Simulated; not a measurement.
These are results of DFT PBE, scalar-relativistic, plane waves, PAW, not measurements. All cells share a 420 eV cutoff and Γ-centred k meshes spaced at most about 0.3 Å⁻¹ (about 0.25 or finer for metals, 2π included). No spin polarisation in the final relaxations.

These are static total energies at zero pressure.

Two forms of ZrBr were relaxed alike.

A.

```cif
data_structure
_symmetry_space_group_name_H-M 'P4/nmm:1'
_symmetry_Int_Tables_number 129
_cell_length_a 3.2987
_cell_length_b 3.2987
_cell_length_c 10.0150
_cell_angle_alpha 90.000
_cell_angle_beta 90.000
_cell_angle_gamma 90.000
_cell_volume 108.98
loop_
_atom_site_label
_atom_site_type_symbol
_atom_site_symmetry_multiplicity
_atom_site_Wyckoff_symbol
_atom_site_fract_x
_atom_site_fract_y
_atom_site_fract_z
_atom_site_occupancy
Zr1 Zr 2 c 0.00000 0.50000 0.11715 1
Br1 Br 2 c 0.00000 0.50000 0.70840 1
```

B.

```cif
data_structure
_symmetry_space_group_name_H-M 'Pm-3m'
_symmetry_Int_Tables_number 221
_cell_length_a 3.4408
_cell_length_b 3.4408
_cell_length_c 3.4408
_cell_angle_alpha 90.000
_cell_angle_beta 90.000
_cell_angle_gamma 90.000
_cell_volume 40.73
loop_
_atom_site_label
_atom_site_type_symbol
_atom_site_symmetry_multiplicity
_atom_site_Wyckoff_symbol
_atom_site_fract_x
_atom_site_fract_y
_atom_site_fract_z
_atom_site_occupancy
Zr1 Zr 1 b 0.50000 0.50000 0.50000 1
Br1 Br 1 a 0.00000 0.00000 0.00000 1
```

Task: Which is lower in energy, and by how much?

Result: A is lower, by 0.66 eV/atom. A has space group P4/nmm (No. 129), 27.2 Å³/atom and no gap on its mesh; B has the caesium chloride type, space group Pm-3m (No. 221), 20.4 Å³/atom and no gap. Counting Br atoms around Zr (those within 1.25 times the shortest such distance or 1.15 times the sum of covalent radii), A has Zr 4 and B has Zr 8. In A, Zr is surrounded by 4 Br at 2.91 Å and 8 Zr at 3.30–3.31 Å; Br is surrounded by 4 Zr at 2.91 Å and 4 Br at 3.30 Å. In B, around Zr lie 8 Br at 2.98 Å and 6 Zr at 3.44 Å; Br has 8 Zr at 2.98 Å and 6 Br at 3.44 Å. Both come from invented guesses. The part of the Crystallography Open Database at hand lists ZrBr in space group No. 166, which no cell shown has.

Weakly bound directions are ill-defined at this level, which has no dispersion term (P4/nmm), and this can change margins and order among such cells. In Pm-3m an odd number of electrons in the primitive cell allows no gap without spin; a larger cell or a magnetic state could open one. A magnetic state wasn't ruled out in cells without spin, among them Pm-3m. Cells relaxed within their symmetry can be saddle points.

Time and hardware: of two of the runs behind this (PBE cell relaxation; inputs of 2 to 4 atoms), the shorter took 6.2 s of wall time and the longer 3.1 min, on one thread of Intel Xeon 6975P-C (Granite Rapids) or Intel Xeon Platinum 8375C (Ice Lake). Launch command: `dft run input.yaml --threads 1 --pin off --max-ram 2048MiB --backend cpu --events-out ev --progress --plain --runs-dir out`. The hosts were shared, so the times are rough. The program was a development build.
